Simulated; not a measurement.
As4Se4I4Cl: input and output

The input, for the program (plane waves, PAW):

```yaml
crystal:
  lattice:
    - [9.239977, 0.025981, -0.002509]
    - [0.012313, 4.29668, -0.035695]
    - [-0.692438, -0.085042, 9.47688]
  atoms:
    - { symbol: Se, position: [0.097282, 0.031856, 0.19181] }
    - { symbol: Se, position: [0.410257, 0.542862, 0.322665] }
    - { symbol: Se, position: [0.918103, 0.974161, 0.820014] }
    - { symbol: Se, position: [0.585979, 0.437526, 0.680112] }
    - { symbol: I, position: [0.258999, 0.502646, 0.923727] }
    - { symbol: I, position: [0.217442, 0.977966, 0.573116] }
    - { symbol: I, position: [0.727264, 0.492928, 0.075084] }
    - { symbol: I, position: [0.772374, 0.008326, 0.417084] }
    - { symbol: As, position: [0.354559, 0.183776, 0.140524] }
    - { symbol: As, position: [0.139694, 0.616579, 0.371537] }
    - { symbol: As, position: [0.636214, 0.864654, 0.858307] }
    - { symbol: As, position: [0.86532, 0.373554, 0.658299] }
    - { symbol: Cl, position: [0.491895, 0.206217, 0.51336] }
kpoints:
  mp_grid: { grid: [2, 4, 2], shift: [0.0, 0.5, 0.5] }
magnetization:
  spin_polarized: false
scf:
  occupations: { method: methfessel_paxton, width: 0.0402 }
  lower_state_search: "off"
  max_iter: 200
hamiltonian:
  pseudopotentials: { kind: paw }
  xc: r2scan
basis:
  ecutwfc: 500
  fft_grid_basis: typed
output:
  forces: true
  stress: true
  eigenvalues: true
  bader: true
  populations: true
  elf: true
  write_potential: true
  volumetric_format: npy
  dos:
    e_range: [-12, 8]
    de: 0.05
    projected: { site_lists: { As: [As], Cl: [Cl], I: [I], Se: [Se] } }
    method: { smearing: { sigma: 0.1, scheme: gaussian } }
checkpoint:
  read: saved_state
```

The run starts from an earlier solution of this cell. 

Parts of the output:

```
SCF iter   1: F=—  Δρ=5.87e-4  dr2=1.46e-3  dr2_τ=1.18e-4
SCF iter   2: F=—  S|Δr|=    0.00e0  Δρ=3.18e-4  dr2=3.32e-4  dr2_τ=2.28e-5
SCF iter   3: F=—  S|Δr|=    0.00e0  Δρ=9.32e-5  dr2=6.22e-5  dr2_τ=1.97e-6
SCF iter   4: F=—  S|Δr|=    0.00e0  Δρ=3.92e-5  dr2=1.44e-5  dr2_τ=3.84e-7
SCF iter   5: F=—  S|Δr|=    0.00e0  Δρ=1.50e-5  dr2=1.33e-6  dr2_τ=4.73e-8
SCF iter   6: F=—  S|Δr|=    0.00e0  Δρ=5.85e-6  dr2=1.94e-7  dr2_τ=6.16e-9
SCF iter   7: F=-72563.3284 eV  S|Δr|=    0.00e0  Δρ=2.11e-6  dr2=3.29e-8  dr2_τ=9.47e-10
Free energy (F): -72563.3284 eV
Harris-Foulkes:  -72563.3284 eV  (|F-HF|=1.04e-8)
Internal energy: -72563.3285 eV  (E = F + TS)
E sigma→0 (E₀):  -72563.3284 eV
Entropy (-TS):   0.0000 eV (0.001 meV/atom)
Fermi energy:    7.3604 eV
--- Per-component energies (eV) ---
  E_band       = -4360.5733
  E_kinetic    = 1802.3271
  E_local      = -27101.6372  (includes V_loc(G=0)·N_el)
  E_nonlocal   = -5393.8146
  E_hartree    = 13846.8871
  E_xc         = -1275.9081
  E_vxc        = -1453.2171  (∫ρ·V_xc dr)
  E_paw        = -35105.7822  (= ΣΔE_a)
  E_vpaw       = 12.9974  (= ΣTr[D̂ρ^β])
  E_aug_tail   = -0.0009  (compensation charges beyond the density's cutoff)
  E_vtau       = 78.9981  (kinetic-family band-sum trace: ∫τ·v_τ [+ j·A + Jᵃ·Aᵃ] dr)
  E_ewald      = -19322.6668
  E_core_change = -12.7329  (= ΣΔE_core)
  E_smearing   = 0.0000  (= −TS)
--- Forces (eV/Å), atoms counted from 1 ---
  atom   1  Se     0.5167    -0.0693    -0.0672
  atom   2  Se    -1.8123     2.1136    -2.3339
  atom   3  Se    -1.4208    -0.1903     0.2749
  atom   4  Se     2.5489     2.4674     3.6265
  atom   5  I     -0.0280     0.2651    -0.7440
  atom   6  I     -1.5859     0.0434     1.7275
  atom   7  I     -0.3877     0.2836    -0.0629
  atom   8  I      1.6377    -0.2818    -0.2197
  atom   9  As    -0.4327    -1.1647     0.0186
  atom  10  As     0.3214     0.0373    -1.3032
  atom  11  As     1.7061     0.3759     1.4571
  atom  12  As    -0.6243    -0.2201    -0.9050
  atom  13  Cl    -0.4392    -3.6601    -1.4687
--- Stress (GPa, compression-positive) ---
        1.6680       0.1304       2.1004
        0.1304       4.6630       2.1340
        2.1004       2.1340       9.8697
  P = ⅓ Tr σ = 5.4002 GPa (54.002 kbar)
--- Bader charges: 13 sites ---
  site symbol  charge [e]  shift [e]
     0     Se     -0.3341     0.0017
     1     Se     -0.1988     0.0011
     2     Se     -0.3089     0.0011
     3     Se      0.0983     0.0036
     4      I     -0.2335     0.0009
     5      I     -0.1861     0.0010
     6      I     -0.2111     0.0005
     7      I     -0.2635     0.0001
     8     As      0.5179     0.0023
     9     As      0.5851     0.0025
    10     As      0.4051     0.0014
    11     As      0.5223     0.0015
    12     Cl     -0.3928     0.0023
```

Total energies depend on the potentials used, so only differences within one code and one set of settings carry meaning.

Origin: a cell with a point defect, so it need not be a known compound. Caveats: many states at the Fermi level without spin polarisation, so a magnetic state may lie lower; the k mesh is coarse if the cell is a metal; atoms or cell far from equilibrium.

The run behind this (13 atoms in its input) took 2.2 min on 2 threads (processor not recorded). The program was a development build.
